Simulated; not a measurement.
# Mg started at a second open point in zincblende GaP, 65 atoms, charge +2

All numbers come from an electronic-structure code (PAW, plane waves, no spin–orbit coupling) at the single k point (¼, ¼, ¼) without its symmetry partners. The atoms were relaxed with PBEsol in a fixed cell; other functionals are single points on those atoms unless said otherwise. The valence top and gap of the host come from its small cell on a dense mesh, with the band extrema sought between the mesh points, lined up by the mean potential, PBEsol gap 1.45 eV, HSE06 gap 2.24 eV. The charge correction uses an assumed dielectric constant of 11.1.

Cell: a = 10.877 Å, b = 10.877 Å, c = 10.877 Å, α = 90.00°, β = 90.00°, γ = 90.00°.

Nearest atoms after relaxation, from the placed atom (for vacancies from the middle of the vacant sites): P at 2.43 Å, P at 2.43 Å, P at 2.43 Å, P at 2.45 Å, Ga at 2.83 Å, Ga at 2.83 Å, Ga at 2.83 Å, Ga at 2.84 Å.

Chemical potentials μ are those of reference phases of the elements at zero temperature by the same functional (the usual solids, diamond for C, grey Sn, and the molecules H2, N2, O2, F2, Cl2, Br2 and S8).

```
functional  E(defect) − E(host) − Σ nμ + q·E_VBM (eV)  monopole (eV)  alignment (eV)  formation energy at E_F = VBM (eV)  moment (μB)              wall time, shared host
    PBEsol                                      -0.46           0.68            0.05                                0.27  0 (no spin)  4.6 s on NVIDIA GB200 (relaxation)
     HSE06                                      -1.08           0.68            0.07                               -0.33  0 (no spin)                23 s on NVIDIA GB200
```

(1) How does the monopole term follow by hand for this cubic cell?

HSE06 one-electron levels near the gap (the ten most localised at most), from the host's valence top, not corrected for the charge's images:

```tsv
level (eV)	spin	filling	atoms sharing it	element of the atom with most weight
-0.18	both	2.00	51.5	spread
-0.18	both	2.00	51.6	spread
2.49	both	0.00	41.3	spread
```

All elements are taken at their own reference at once; growth conditions shift these energies, within the limits that competing phases set.

One k point and a cell of this size can leave errors of several tenths of an eV in such numbers.

Results:

(1) q²·α·e²/(4πε₀)/(2εL) with the Madelung constant α = 2.837 and e²/4πε₀ = 14.40 eV·Å: 4 × 2.837 × 14.40 / (2 × 11.1 × 10.877) = 0.68 eV.
